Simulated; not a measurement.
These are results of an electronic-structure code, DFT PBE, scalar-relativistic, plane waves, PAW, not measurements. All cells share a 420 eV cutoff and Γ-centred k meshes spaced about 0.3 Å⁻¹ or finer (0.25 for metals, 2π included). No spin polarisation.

All energies are static (0 K, no zero-point motion).

Two forms of La5N were relaxed alike.

A.

```
CELL_PARAMETERS angstrom
3.70363 0.00000 0.00000
-1.85182 3.20744 0.00000
0.00000 0.00000 15.96057
ATOMIC_POSITIONS crystal
La 0.66667 0.33333 0.91126
La 0.33333 0.66667 0.08874
La 0.33333 0.66667 0.68568
La 0.00000 0.00000 0.50000
La 0.66667 0.33333 0.31432
N 0.00000 0.00000 0.00000
```

B.

```
CELL_PARAMETERS angstrom
-1.90453 1.90453 12.90223
1.90453 -1.90453 12.90223
1.90453 1.90453 -12.90223
ATOMIC_POSITIONS crystal
La 0.59279 0.59279 0.00000
La 0.40720 0.40720 0.00000
La 0.00000 0.00000 0.00000
La 0.20209 0.20209 0.00000
La 0.79791 0.79791 0.00000
N 0.50000 0.50000 0.00000
```

Question: Which form is favoured at zero pressure, and by what margin per atom?

Answer: They are level within the accuracy (6 meV/atom apart, with B the lower in these runs). A has space group P-3m1 (No. 164), 31.6 Å³/atom and no gap on its mesh; B has space group I4/mmm (No. 139), 31.2 Å³/atom and no gap. Counting La atoms around N (those within 1.25 times the shortest such distance or 1.15 times the sum of covalent radii; a plus sign parts nearer from farther groups), A has N 6 and B has N 2+4. In A, La on a site of symmetry 3m has 3 N at 2.56 Å, 9 La at 3.55–3.70 Å and 3 La at 4.19 Å; La on a second site of symmetry 3m has 9 La at 3.65–3.70 Å and 3 La at 4.19 Å; around N lie 6 La at 2.56 Å; 1 more site not described. In B, La on a site of symmetry 4mm is surrounded by 1 N at 2.39 Å and 12 La at 3.60–3.90 Å; around La on a site of symmetry 4/mmm lie 4 N at 2.69 Å and 12 La at 3.60–3.81 Å; N is surrounded by 2 La at 2.39 Å and 4 La at 2.69 Å; 1 more site not described. Both come from trial cells of a structure search, whose lowest cell (P-3m1, 31.3 Å³/atom) lies 20 meV/atom below the lower of the two.

For metals, differences of a few meV/atom aren't resolved. A magnetic state wasn't ruled out in cells without spin, among them I4/mmm. Cells relaxed within their symmetry can be saddle points. Some types were kept out of the candidates beforehand, so the set may lack a known form.

Time and hardware: 3 of the runs behind this (PBE cell relaxation; inputs of 6 to 12 atoms) needed 3.1 to 9.8 min of wall time each, on one thread of Intel Xeon Platinum 8259CL (Skylake/Cascade Lake). Launch command: `dft run input.yaml --threads 1 --pin off --max-ram 2560MiB --backend cpu --events-out ev --progress --plain --runs-dir out`. The hosts were shared, so the times are rough. The program was a development build.
